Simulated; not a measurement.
Elements on the sites of an ideal fcc lattice, at a guessed lattice constant:

```
CELL_PARAMETERS angstrom
-6.14402 4.09601 2.04801
6.14402 4.09601 -2.04801
-2.04801 -4.09601 -6.14402
ATOMIC_POSITIONS crystal
Ag 0.05000 0.35000 0.90000
Ag 0.10000 0.70000 0.80000
Ag 0.25000 0.75000 0.50000
Ag 0.65000 0.55000 0.70000
Ag 0.30000 0.10000 0.40000
Ag 0.35000 0.45000 0.30000
Ag 0.75000 0.25000 0.50000
Ag 0.80000 0.60000 0.40000
Ag 0.50000 0.50000 0.00000
Ag 0.90000 0.30000 0.20000
Pt 0.55000 0.85000 0.90000
Pt 0.15000 0.05000 0.70000
Pt 0.70000 0.90000 0.60000
Pt 0.85000 0.95000 0.30000
Pt 0.45000 0.15000 0.10000
Pt 0.95000 0.65000 0.10000
Au 0.20000 0.40000 0.60000
Au 0.60000 0.20000 0.80000
Au 0.40000 0.80000 0.20000
Au 0.00000 0.00000 0.00000
```

Cell and atoms were relaxed without symmetry on coarser meshes and computed once more. All numbers below come from an electronic-structure code, DFT PBE, scalar-relativistic, plane waves, PAW.

Settings: cutoff 420 eV, Γ-centred mesh 6×6×5 on the computed 20-atom cell, Gaussian smearing of 0.10 eV; no spin polarisation.

The relaxation ran on 2×2×2 (shifted) k points with a smearing of 0.1 eV, from sites shaken by 0.02 Å.

Task: What does the relaxation give?

Result: A volume of 17.00 Å³/atom and no gap on the mesh. It lies 0.01 eV/atom below the elements' standard states (static lattices, no corrections for gases). The atoms leave their sites by 0.04 Å (root mean square) and 0.08 Å at most, and the cell stretches by up to 1.7 % at fixed volume.

```yaml
crystal:
  lattice:
    - [-6.10563, 4.13938, 2.04788]
    - [6.11451, 4.16241, -2.06728]
    - [-1.99422, -4.13857, -6.02229]
  atoms:
    - { symbol: Ag, position: [0.04582, 0.35185, 0.90160] }
    - { symbol: Ag, position: [0.10504, 0.70269, 0.80132] }
    - { symbol: Ag, position: [0.25527, 0.74947, 0.50131] }
    - { symbol: Ag, position: [0.65256, 0.55150, 0.70118] }
    - { symbol: Ag, position: [0.29524, 0.09726, 0.39702] }
    - { symbol: Ag, position: [0.35402, 0.45057, 0.29971] }
    - { symbol: Ag, position: [0.74454, 0.24752, 0.49676] }
    - { symbol: Ag, position: [0.80109, 0.60072, 0.39878] }
    - { symbol: Ag, position: [0.50484, 0.50163, 0.99947] }
    - { symbol: Ag, position: [0.89437, 0.29810, 0.20136] }
    - { symbol: Pt, position: [0.55620, 0.85299, 0.90087] }
    - { symbol: Pt, position: [0.14219, 0.05071, 0.69827] }
    - { symbol: Pt, position: [0.70600, 0.90180, 0.60041] }
    - { symbol: Pt, position: [0.85134, 0.94797, 0.30315] }
    - { symbol: Pt, position: [0.44091, 0.14444, 0.08817] }
    - { symbol: Pt, position: [0.95547, 0.65097, 0.10379] }
    - { symbol: Au, position: [0.19903, 0.39841, 0.60033] }
    - { symbol: Au, position: [0.59512, 0.19799, 0.80021] }
    - { symbol: Au, position: [0.40539, 0.80283, 0.20046] }
    - { symbol: Au, position: [0.99730, 0.99743, 0.99910] }
```

The final mesh leaves forces up to 0.09 eV/Å and stresses up to 0.9 GPa: the relaxation ran on a coarser mesh, so the cell's shape, its bonds and its energy belong partly to that mesh.

Spin-orbit coupling is left out, which matters for the bands of heavy elements.

Cost: 2 runs of about 20 core-minutes in all (earlier runs that led there not counted), on Intel Xeon Platinum 8375C (Ice Lake) (shared hosts).